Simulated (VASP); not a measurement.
# InPd: relaxation of the cell

InPd, Pm-3m (no. 221), 2 atoms in the cell. AM05; PAW potentials In_d, Pd (PBE set).

What the run is for: cell; Relaxation passes: 3.

## Input

INCAR.step1:
```
SYSTEM = InPd
GGA = AM
ISMEAR = 1
SIGMA = 0.05
LWAVE = .False.
LCHARG = .False.
NSW = 80
PREC = Accurate
LASPH = .True.
LREAL = .False.
ALGO = Normal
EDIFF = 1E-7
NELM = 120
GGA_COMPAT = .False.
IBRION = 2
ISIF = 3
EDIFFG = -0.002
NELMIN = 4
ENCUT = 650
KPAR = 2
POTIM = 0.5
```

INCAR.step4, as INCAR.step1 but for:
```
- NSW = 80
- IBRION = 2
- ISIF = 3
- EDIFFG = -0.002
- NELMIN = 4
- POTIM = 0.5
+ ISIF = 2
```

KPOINTS:
```
Automatic mesh
0
Gamma
  11 11 11
  0 0 0
```

POSCAR.step1:
```
InPd
1.0
    3.2718847800      0.0000000000      0.0000000000
    0.0000000000      3.2718847800      0.0000000000
    0.0000000000      0.0000000000      3.2718847800
In Pd
1 1
Direct
    0.0000000000      0.0000000000      0.0000000000
    0.5000000000      0.5000000000      0.5000000000
```

Commands (each step's output is kept before the next begins):
```
cat potpaw_PBE.64/In_d/POTCAR potpaw_PBE.64/Pd/POTCAR > POTCAR
cp INCAR.step1 INCAR
cp POSCAR.step1 POSCAR
mpirun -np 2 vasp_std > vasp.out
cp CONTCAR POSCAR
mpirun -np 2 vasp_std > vasp.out
cp CONTCAR POSCAR
mpirun -np 2 vasp_std > vasp.out
cp CONTCAR POSCAR
cp INCAR.step4 INCAR
mpirun -np 2 vasp_std > vasp.out
```

## Result

- Volume (A^3): 34.178
- Pressure left (GPa): 0.00
- Ionic steps: 8
- SCF steps in all: 88

Ionic steps, the passes one after another, each with its plane waves set up anew:

| Step | Energy (eV) | Volume (A^3/atom) | Pressure (GPa) | SCF steps |
|---|---|---|---|---|
| 1 | -9.43109 | 17.5131 | -3.16 | 13 |
| 2 | -9.42946 | 16.6509 | 3.84 | 10 |
| 3 | -9.43968 | 17.0914 | -0.02 | 9 |
| 4 | -9.43968 | 17.0830 | 0.05 | 5 |
| 5 | -9.43968 | 17.0959 | -0.05 | 7 |
| 6 | -9.43968 | 17.0892 | 0.00 | 5 |
| 7 | -9.43960 | 17.0892 | -0.00 | 13 |
| 8 | -9.43960 | 17.0892 | -0.00 | 13 |

The volume after each pass is 17.0892, 17.0892, 17.0892 A^3/atom.

VASP 6.6.1 took 106 s on 2 cores (Intel Xeon Platinum 8375C @ 2.90GHz (Ice Lake)), a shared host.
